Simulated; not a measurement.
Ca3PbO: phonon entropy and phonon heat capacity against temperature

Results calculated with an electronic-structure code, not measured. Harmonic vibrational free energy, entropy and heat capacity at constant volume, per atom, from the force constants of a q mesh, imaginary modes left out; plane waves with PAW datasets, Gamma-centred k mesh.

Structure of every row (space group Pm-3m, No. 221):
```
CELL_PARAMETERS angstrom
4.87340 0.00000 0.00000
0.00000 4.87340 0.00000
0.00000 0.00000 4.87340
ATOMIC_POSITIONS crystal
Ca 0.50000 0.00000 0.50000
Ca 0.50000 0.50000 0.00000
Ca 0.00000 0.50000 0.50000
Pb 0.00000 0.00000 0.00000
O 0.50000 0.50000 0.50000
```

Settings of every row: functional PBE; dispersion none; spin none; wave cutoff 420 eV; k mesh 8x8x8; occupations fermi dirac; smearing width 0.15 eV; pressure 0 GPa; phonon method linear response; q mesh 2x2x2.

Limits: levels loosely converged; metal sensitive to the k mesh; phonon interpolation lacks dipole term; unresolved pair at count; no spin-orbit coupling, which can matter with elements this heavy; the cell comes from a prototype or a list of computed structures and needn't be the stable phase.

```
row  temperature (K)  phonon entropy (kB/atom)  phonon heat capacity (kB/atom)  phonon free energy (meV/atom)
  1              200                     3.014                           2.592                            7.5
  2              300                     4.112                           2.803                          -23.4
  3              400                     4.931                           2.886                          -62.5
  4              500                      5.58                           2.926                         -107.9
  5              600                     6.115                           2.948                         -158.4
  6              700                     6.571                           2.961                         -213.1
  7              800                     6.967                            2.97                         -271.5
  8              900                         ?                               ?                              ?
  9             1000                     7.631                           2.981                         -397.5
```

Question: what phonon entropy and phonon heat capacity should row 8 give?

Worked fit of phonon entropy. Entropy rises as the heat capacity times the change of ln T, so take t = ln(T / 300 K). The shown rows have t = -0.4055, 0, 0.2877, 0.5108, 0.6931, 0.8473, 0.9808, 1.204. Least squares give phonon entropy = 4.1231 + 2.79324 × t + 0.10517 × t² kB/atom; a straight line predicts inner rows, each left out in turn, worse (root mean square 0.024 against 0.0082 kB/atom). The rows lie off it by 0.006, -0.011, -0.004, 0.003, 0.005, 0.006, 0.003, -0.008 (root mean square 0.0063 kB/atom), a smooth pattern that one more power would take up: the form is only approximate. The slope at t = 0, 2.79 kB/atom, estimates the heat capacity at 300 K. The withheld row has t = 1.0986, so the fit gives 4.1231 + 2.79324 × (1.0986) + 0.10517 × (1.0986)² = 7.319 kB/atom.

The calculation gave 7.317 kB/atom. The fit lies 0.002 kB/atom (0.043 % of the column's range) above it; its largest miss of a shown row is 0.011 kB/atom.

Worked fit of phonon heat capacity. At high temperature a harmonic heat capacity falls short of its limit by a term in 1/T², so take t = (100 K / T)². The shown rows have t = 0.25, 0.11111, 0.0625, 0.04, 0.02778, 0.02041, 0.01562, 0.01. Least squares give phonon heat capacity = 2.9993 − 1.8754 × t + 0.985 × t² kB/atom; a straight line predicts inner rows, each left out in turn, worse (root mean square 0.0054 against 0.00027 kB/atom). All shown rows lie on it to the printed digit. The constant, 2.9993 kB/atom, is to be held against the harmonic limit of 3 k_B an atom. The withheld row has t = 0.01235, so the fit gives 2.9993 − 1.8754 × (0.01235) + 0.985 × (0.01235)² = 2.976 kB/atom.

The calculation gave 2.976 kB/atom. The fit meets it to the printed digit.

The other values of row 8: phonon free energy -333 meV/atom.

The PBE phonon run behind this took 35 min on one thread of Arm Neoverse N1, with a peak memory of 1.7 GiB. Command: `dft run input.yaml --threads 1 --pin off --max-ram 2560MiB --backend cpu --events-out ev --progress --plain --runs-dir out`. The host was shared, and the program was a development build.
